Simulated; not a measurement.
A trial structure of Zr4Si3 was built thus: random cell by space group and Wyckoff sites (I-43m, No. 217). The dimensions are guesses.

```cif
data_structure
_symmetry_space_group_name_H-M 'I-43m'
_symmetry_Int_Tables_number 217
_cell_length_a 6.5233
_cell_length_b 6.5233
_cell_length_c 6.5233
_cell_angle_alpha 90.000
_cell_angle_beta 90.000
_cell_angle_gamma 90.000
_cell_volume 277.59
loop_
_atom_site_label
_atom_site_type_symbol
_atom_site_symmetry_multiplicity
_atom_site_Wyckoff_symbol
_atom_site_fract_x
_atom_site_fract_y
_atom_site_fract_z
_atom_site_occupancy
Zr1 Zr 8 c 0.27066 0.27066 0.27066 1
Si1 Si 6 b 0.50000 0.00000 0.00000 1
```

Method: DFT PBE, scalar-relativistic, plane waves, PAW. Cutoff 420 eV, Gaussian smearing, Γ-centred meshes. Cell and atoms relax first on a coarse mesh, the cell is then made exact in the group found at 0.06 to 0.08 Å, and last on a converged mesh; the steps can't lower the symmetry of their start. No spin polarisation.

A guess keeps its type if space group and coordination stay and the shape of the cell changes little (axis ratios within about 15 %, angles within 6°); the volume may change.

Question: Does this structure survive the relaxation?

Answer: It keeps its type. The symmetry stays I-43m (No. 217). The volume per atom shrinks by 2.9 %, from 19.8 to 19.2 Å³. The shortest distance goes from 2.76 Å (Zr–Si) to 2.66 Å (Zr–Si). Counting neighbours within 15 % of an atom's shortest distance, the start has Si 8, Zr 6 and the end Si 8, Zr 6.

The last run used an 8×8×8 mesh for its 7-atom cell and Gaussian smearing of 0.10 eV. A structure relaxed within its symmetry needn't be a true minimum. Another cell of the same search, in I-43d, lies 245 meV/atom lower, so this cell isn't the stable form at this level.

Wall times, where recorded: PBE single point (7 atoms), 8.9 s; PBE cell relaxation (3 runs, 7 to 14 atoms), 14 to 93 s each. They ran on one thread of Intel Xeon Platinum 8488C (Sapphire Rapids). Launch command: `dft run input.yaml --threads 1 --pin off --max-ram 2560MiB --backend cpu --events-out ev --progress --plain --runs-dir out`. This isn't a like-for-like benchmark. The hosts were shared with other jobs. The program was a development build.
